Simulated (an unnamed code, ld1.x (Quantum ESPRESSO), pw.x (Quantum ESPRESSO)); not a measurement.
O: does the PAW potential hold in the solid?

```
Element                 : O (Z = 8)
Generator               : ld1.x (Quantum ESPRESSO) 7.5
Type                    : PAW
Functional              : PBE
Relativity              : scalar-relativistic
Frozen core             : [He]
Valence charge          : 6
Reference configuration : 2s2 2p4
Partial waves           : 2s (bound): rcut 0.65, rcutus 0.85 bohr; 2s channel at 0.2 Ry: rcut 0.65, rcutus 0.85 bohr; 2p (bound): rcut 1.55, rcutus 1.85 bohr; 2p channel at 1.85 Ry: rcut 1.55, rcutus 1.85 bohr; 3d channel at 0.15 Ry: rcut 1.60, rcutus 1.80 bohr; 3d channel at 1.45 Ry: rcut 1.60, rcutus 1.80 bohr
Local potential         : all-electron potential smoothed inside 1.55 bohr (lloc = -2)
Core correction         : Bessel-smoothed model core inside 0.60 bohr
Augmentation charge     : PSQ, inside the norm-conserving radii
```

Crystal test: fcc O in pw.x 7.5, no spin, 18³ k-points, Fermi–Dirac smearing 0.01 Ry, cutoffs 40/880 Ry. The lattice is a test structure that the element need not adopt, and mesh and smearing are coarse. Spin polarisation is left out.

pw.x input:

```
&control
  calculation='scf', prefix='x', pseudo_dir='./', outdir='./tmp', tstress=.true., disk_io='low'
/
&system
  ibrav=0, nat=1, ntyp=1, ecutwfc=40, ecutrho=880, nbnd=10,
  occupations='smearing', smearing='fd', degauss=0.01
/
&electrons
  conv_thr=1e-09, mixing_beta=0.4, electron_maxstep=70
/
ATOMIC_SPECIES
O 1.0 O.UPF
CELL_PARAMETERS angstrom
  0.00000000 1.59010824 1.59010824
  1.59010824 0.00000000 1.59010824
  1.59010824 1.59010824 0.00000000
ATOMIC_POSITIONS crystal
O 0.0000 0.0000 0.0000
K_POINTS automatic
18 18 18 0 0 0
```

```bash
pw.x < O.scf.in > O.scf.out
```

Problem. How does the run end?

Solution. Failed (cdiaghg: S matrix not positive definite). The atomic test gives a lowest overlap eigenvalue of -26.72 in the s channel. The ghost test of this file was not conclusive. Its overlap operator is not positive definite. The log shows:

```
Message from routine setup:
     using ibrav=0 with symmetry is DISCOURAGED, use correct ibrav instead
     lattice parameter (alat)  =       4.2495  a.u.
     unit-cell volume          =      54.2634 (a.u.)^3
     number of electrons       =         6.00
     number of Kohn-Sham states=           10
     kinetic-energy cutoff     =      40.0000  Ry
     charge density cutoff     =     880.0000  Ry
     scf convergence threshold =      1.0E-09
     Exchange-correlation= SLA  PW   PBX  PBC
     number of k points=   195  Fermi-Dirac smearing, width (Ry)=  0.0100
     iteration #  1     ecut=    40.00 Ry     beta= 0.40
     Error in routine cdiaghg (31):
     S matrix not positive definite
```
